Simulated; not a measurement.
An ordered 4-atom cell of Li2IF on the rocksalt lattice (R-3m), relaxed with r2SCAN: 4 runs, each a calculation of independent-particle optics. Space group R-3m (No. 166), trigonal; conventional cell a = 3.772 Å, c = 17.176 Å, 17.64 Å³ an atom. F has 6 Li at 2.42 Å; I has 6 Li at 2.83 Å; Li has 3 F at 2.42 Å and 3 I at 2.83 Å. Values at 0 K without nuclear motion; spin polarisation is off, and the phase may be a hypothetical one.

```
F I Li
1.0
     1.88595    1.08886    5.72517
    -1.88595    1.08886    5.72517
     0.00000   -2.17771    5.72517
F I Li
1 1 2
Direct
  0.00000 0.00000 0.00000
  0.50000 0.50000 0.50000
  0.27200 0.27200 0.27200
  0.72800 0.72800 0.72800
```

On meshes this coarse, single peaks can be features of the mesh. No local fields, no excitons; the zone sum runs over the cells of the mesh, and ε∞ includes the bands left out of the spectrum. Up to four peaks are listed, those above 15 % of the tallest and inside the complete range; the four can differ from row to row. Rows marked drawn have settings drawn at random (some not listed).

```json
{"functional": "PBE", "k mesh": "6×6×6", "broadening (eV)": "0.1", "scissors (eV)": "0.00", "range (eV)": "0–14", "settings": "chosen", "direct gap on the mesh before scissors (eV)": "2.03", "ε∞ xx": "3.95", "ε∞ yy": "3.95", "ε∞ zz": "3.88", "complete up to (eV)": "14.0", "tallest peaks of mean ε₂ (eV)": "5.95 6.45 7.50 8.65"}
{"functional": "r2SCAN", "k mesh": "6×6×6", "broadening (eV)": "0.1", "scissors (eV)": "0.00", "range (eV)": "0–14", "settings": "chosen", "direct gap on the mesh before scissors (eV)": "2.59", "ε∞ xx": "3.54", "ε∞ yy": "3.54", "ε∞ zz": "3.51", "complete up to (eV)": "14.0", "tallest peaks of mean ε₂ (eV)": "6.70 7.30 8.25 9.35"}
{"functional": "PBE", "k mesh": "6×6×6", "broadening (eV)": "0.1", "scissors (eV)": "0.99 (to HSE06)", "range (eV)": "0–14", "settings": "chosen", "direct gap on the mesh before scissors (eV)": "2.03", "ε∞ xx": "3.62", "ε∞ yy": "3.62", "ε∞ zz": "3.55", "complete up to (eV)": "14.0", "tallest peaks of mean ε₂ (eV)": "6.95 7.45 8.50 9.65"}
{"functional": "PBEsol", "k mesh": "8×8×8", "broadening (eV)": "0.15", "scissors (eV)": "1.50", "range (eV)": "0–15", "settings": "drawn", "direct gap on the mesh before scissors (eV)": "1.94", "ε∞ xx": "3.54", "ε∞ yy": "3.54", "ε∞ zz": "3.47", "complete up to (eV)": "15.0", "tallest peaks of mean ε₂ (eV)": "7.80 9.00"}
```

No spin-orbit coupling is included; it can move band edges with weight on the heavy atoms by tenths of an eV.

Time and hardware: 4 timed runs behind this (inputs of 4 atoms) took 13 to 45 s of wall time each, on 4 threads of Arm Neoverse V2. Launch command: `dft run input.yaml --threads 4 --pin off --max-ram 3686MiB --backend cpu --events-out ev --progress --plain --runs-dir out`. The hosts were shared, and the program was a development build.
